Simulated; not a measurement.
## BaN2O6 — ¹⁷O NMR of the central transition

Cell: a structure deposited in the COD, its atoms then relaxed with PBE in this cell.

```
Ba N O
1.0
     8.12600    0.00000    0.00000
     0.00000    8.12600    0.00000
     0.00000    0.00000    8.12600
Ba N O
4 8 24
Cartesian
  0.0009 0.0009 0.0009
  4.0621 -0.0009 4.0639
  4.0639 4.0621 -0.0009
  -0.0009 4.0639 4.0621
  2.8593 2.8593 2.8593
  1.2037 5.2667 6.9223
  6.9223 1.2037 5.2667
  5.2667 6.9223 1.2037
  5.2620 5.2620 5.2620
  6.9270 2.8640 1.1990
  1.1990 6.9270 2.8640
  2.8640 1.1990 6.9270
  2.3202 2.3665 3.8889
  1.7428 5.7595 7.9519
  6.3832 1.6965 4.2371
  5.8058 6.4295 0.1741
  3.8889 2.3202 2.3665
  7.9519 1.7428 5.7595
  4.2371 6.3832 1.6965
  0.1741 5.8058 6.4295
  2.3665 3.8889 2.3202
  5.7595 7.9519 1.7428
  1.6965 4.2371 6.3832
  6.4295 0.1741 5.8058
  5.7996 5.7567 4.2324
  6.3894 2.3693 0.1694
  1.7366 6.4323 3.8936
  2.3264 1.6937 7.9566
  4.2324 5.7996 5.7567
  0.1694 6.3894 2.3693
  3.8936 1.7366 6.4323
  7.9566 2.3264 1.6937
  5.7567 4.2324 5.7996
  2.3693 0.1694 6.3894
  6.4323 3.8936 1.7366
  1.6937 7.9566 2.3264
```

Atom numbers follow the list; atoms alike are taken as one site, whose name carries the number of the first.

Level of theory: DFT, r2SCAN, plane waves and PAW, scalar-relativistic, 500 eV cutoff, Γ-centred 3×3×3 k-points, Fermi–Dirac smearing 0.02 eV.

¹⁷O has I = 5/2 and Q = -25.58 mb (Pyykkö 2018); at 11.7 T its Larmor frequency is ν₀ = 67.6 MHz. Only the quadrupole interaction is simulated: positions count from each site's isotropic chemical shift, and shift anisotropy, dipolar and J coupling are left out.

Simulated pattern of one O site (static powder, Gaussian broadening 6 kHz):

```csv
offset (kHz),height
-98.8,0
-92.2,13
-85.6,34
-79.0,37
-72.3,38
-65.7,41
-59.1,43
-52.5,46
-45.9,49
-39.2,54
-32.6,60
-26.0,68
-19.4,85
-12.7,100
-6.1,86
0.5,85
7.1,90
13.7,92
20.4,50
27.0,38
33.6,34
40.2,30
46.9,11
53.5,0
```

Q: Which |C_Q| and η does the pattern imply?

A: The pattern spans 137 kHz before broadening and its centre of gravity is at -18.6 kHz, which fixes P_Q; the places of the horns and steps fix η. That gives P_Q = 14.5 MHz, |C_Q| = 13.3 MHz and η = 0.73. The sign of C_Q can't be read from the pattern.

At O V_zz points along its bond to N (within 1°).

The largest force is 0.6 eV/Å, so the atoms aren't at the calculated equilibrium and relaxing them would move these values. The database positions were far from equilibrium, so the relaxed structure may not be the compound's real one.

The run behind this (36 atoms in its input) needed 47 s of wall time on one thread of AMD EPYC 9R45 (Zen 5). The command was `dft run input.yaml --threads 1 --pin off --max-ram 3072MiB --backend cpu --events-out ev --progress --plain --runs-dir out`. The host was shared, and the program was a development build.
